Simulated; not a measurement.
All numbers below come from DFT PBE, scalar-relativistic, plane waves, PAW. Settings: cutoff 420 eV, Γ-centred meshes spaced at most about 0.3 Å⁻¹, and about 0.25 Å⁻¹ or finer for metals (2π included), Gaussian smearing. Cells run with spin keep no moment; the others have no spin polarisation.

All energies are static (0 K, no zero-point motion).

Task: Order these relaxed structures of ZnCu₂Br₃ by energy, lowest first, with the energy over the lowest of them.
A.

```cif
data_structure
_symmetry_space_group_name_H-M 'P-3m1'
_symmetry_Int_Tables_number 164
_cell_length_a 3.8850
_cell_length_b 3.8850
_cell_length_c 9.7652
_cell_angle_alpha 90.000
_cell_angle_beta 90.000
_cell_angle_gamma 120.000
_cell_volume 127.64
loop_
_atom_site_label
_atom_site_type_symbol
_atom_site_symmetry_multiplicity
_atom_site_Wyckoff_symbol
_atom_site_fract_x
_atom_site_fract_y
_atom_site_fract_z
_atom_site_occupancy
Zn1 Zn 1 a 0.00000 0.00000 0.00000 1
Cu1 Cu 2 d 0.33333 0.66667 0.66208 1
Br1 Br 1 b 0.00000 0.00000 0.50000 1
Br2 Br 2 d 0.33333 0.66667 0.19133 1
```

B.

```cif
data_structure
_symmetry_space_group_name_H-M 'I4/mmm'
_symmetry_Int_Tables_number 139
_cell_length_a 4.9086
_cell_length_b 4.9086
_cell_length_c 12.9778
_cell_angle_alpha 90.000
_cell_angle_beta 90.000
_cell_angle_gamma 90.000
_cell_volume 312.69
loop_
_atom_site_label
_atom_site_type_symbol
_atom_site_symmetry_multiplicity
_atom_site_Wyckoff_symbol
_atom_site_fract_x
_atom_site_fract_y
_atom_site_fract_z
_atom_site_occupancy
Zn1 Zn 2 a 0.00000 0.00000 0.00000 1
Cu1 Cu 4 e 0.50000 0.50000 0.19271 1
Br1 Br 4 d 0.00000 0.50000 0.25000 1
Br2 Br 2 b 0.50000 0.50000 0.00000 1
```

Result: A (0 meV/atom), B (49 meV/atom). Forms: A P-3m1; B I4/mmm. Counting Br atoms around Cu and Zn (those within 1.25 times the shortest such distance or 1.15 times the sum of covalent radii; a plus sign parts nearer from farther groups; the shortest distance is added where it is long for a bond): A has Zn 6 from 2.9 Å, Cu 6; B has Zn 4+8 from 3.5 Å, Cu 5. Both come from invented guesses. The lowest form computed isn't among them: it has space group P-62m (No. 189), 28.6 Å³/atom and lies 44 meV/atom below the best shown.

In such compounds of Cu a zero gap at this level may well be an artefact, since no Hubbard U is applied. In P-3m1 an odd number of electrons in the primitive cell allows no gap without spin; a larger cell or a magnetic state could open one. A magnetic state wasn't ruled out in cells without spin, among them P-3m1. Cells relaxed within their symmetry can be saddle points. Some structure types and database cells were kept out of the candidates from the start, so a known form may be missing.
